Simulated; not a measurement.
All numbers below come from DFT PBE, scalar-relativistic, plane waves, PAW. Settings: cutoff 420 eV, Γ-centred meshes spaced at most about 0.3 Å⁻¹, and about 0.25 Å⁻¹ or finer for metals (2π included), Gaussian smearing. No spin polarisation in the final relaxations.

These are static total energies at zero pressure.

Two relaxed structures of SbS3:

A.

Space group Pm-3m (No. 221). a = 4.232 Å, b = 4.232 Å, c = 4.232 Å, α = 90.00°, β = 90.00°, γ = 90.00°
```tsv
atom	site	symmetry	x	y	z
Sb	1a	m-3m	0.0000	0.0000	0.0000
S	3c	4/mm.m	0.0000	0.5000	0.5000
```

B.

Space group P4/mmm (No. 123). a = 4.669 Å, b = 4.669 Å, c = 3.449 Å, α = 90.00°, β = 90.00°, γ = 90.00°
| atom | site | symmetry | x | y | z |
| --- | --- | --- | --- | --- | --- |
| Sb | 1a | 4/mmm | 0.0000 | 0.0000 | 0.0000 |
| S | 1c | 4/mmm | 0.5000 | 0.5000 | 0.0000 |
| S | 2e | mmm. | 0.0000 | 0.5000 | 0.5000 |

Problem. Which is lower in energy, and by how much?

Solution. B is lower, by 134 meV/atom. A has Sb and S ordered on fcc sites, space group Pm-3m (No. 221), 18.9 Å³/atom and no gap on its mesh; B has Sb and S ordered on bcc sites, space group P4/mmm (No. 123), 18.8 Å³/atom and no gap. Counting S atoms around Sb (those within 1.25 times the shortest such distance or 1.15 times the sum of covalent radii, 1.27 where that leaves under three; a plus sign parts nearer from farther groups; the shortest distance is added where it exceeds 1.18 times the sum of covalent radii), A has Sb 12 from 3.0 Å and B has Sb 8+4 from 2.9 Å. Even the lower one lies +0.62 eV/atom against the reference forms of the elements (uncorrected), so neither is stable at this level. Both come from invented guesses. A third cell relaxed alike, in Im-3m, lies 0.34 eV/atom below the lower of the two.

These runs have no spin–orbit coupling, which can matter for Sb. In Pm-3m, P4/mmm an odd number of electrons in the primitive cell allows no gap without spin; a larger cell or a magnetic state could open one. A magnetic state wasn't ruled out in cells without spin, among them Pm-3m, P4/mmm. Cells relaxed within their symmetry can be saddle points.

The bcc-like ordering B beats the fcc-like A by 134 meV/atom at almost the same volume, so packing density hardly explains the preference. More likely, B gains from concentrating Sb–S overlap in eight shorter contacts, while its tetragonal symmetry lifts the cubic degeneracy of the p states.

Even these contacts, at 2.9 Å, are long for Sb–S bonds, and neither lattice contains the short S–S bonds of elemental sulfur. Both also place Sb on an inversion centre, which blocks the off-centre, lone-pair-driven coordination typical of Sb(III). The loss of directional covalent bonding is the probable reason for the large positive energy against the elements, and the much lower Im-3m cell confirms that B is not the ground state at this composition.

The ranking therefore compares two unfavourable packings and says little about how Sb and S would actually bond at this ratio. Because stibnite, Sb2S3, is a stable compound, decomposition into it and sulfur should be even more favourable than separation into the elements.

Timing: 3 of the runs behind this (PBE cell relaxation; inputs of 4 atoms) took 63 s to 2.2 min of wall time each, on one thread of Intel Xeon at 2.5 GHz (Skylake/Cascade Lake). Launch command: `dft run input.yaml --threads 1 --pin off --max-ram 2560MiB --backend cpu --events-out ev --progress --plain --runs-dir out`. The hosts were shared with other jobs. The program was a development build.
